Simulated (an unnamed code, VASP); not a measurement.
**Mo in VASP and in the unnamed code**

```
CELL_PARAMETERS angstrom
0.00000 2.76083 2.76083
2.76083 0.00000 2.76083
2.76083 2.76083 0.00000
ATOMIC_POSITIONS crystal
Mo 0.12500 0.12500 0.12500
Mo 0.87500 0.87500 0.87500
```

The cell was built by a generator and needn't be a form met in nature.

Alike in both runs: task relaxation of cell and atoms; functional LDA; k mesh 10 × 10 × 10; occupations fermi-dirac, width 0.1 eV; no spin polarisation.

|  | VASP | unnamed code |
| --- | --- | --- |
| version | VASP 6.6.1 | unnamed code |
| potentials or method | VASP PAW LDA potentials, release 64 (Mo_sv) | plane waves (420 eV) with PAW, scalar-relativistic |
| plane-wave cutoff (eV) | 600 | 420 |
| valence electrons in the cell | 28 | 28 |

|  | VASP | unnamed code | unnamed code less VASP |
| --- | --- | --- | --- |
| relaxed volume (Å³/atom) | 21.73 | 21.60 | -0.128 |
| relaxed cell length with the largest relative difference (Å) | 3.946 | 3.938 | -0.0077 |
| energy change over the relaxation (meV/atom) | -9 | -6 | +2.9 |

The unnamed code warned: «pseudo_functional_mismatch».

How long it took:

|  | VASP | unnamed code |
| --- | --- | --- |
| wall time | not given | 4.1 s |
| run on | 1 core | 2 threads |
| processor | AMD EPYC 9R45 (Zen 5) | Intel Xeon Platinum 8488C (Sapphire Rapids) |
| launch command | `mpirun -np 1 vasp_std > vasp.out` | `dft run input.yaml --threads 2 --pin off --max-ram 5120MiB --backend cpu --events-out ev --progress --plain --runs-dir out` |

Each time is that of a single run on a shared host, so it is rough. The unnamed code's time covers its whole relaxation, of 4 steps. The unnamed code was a development build.
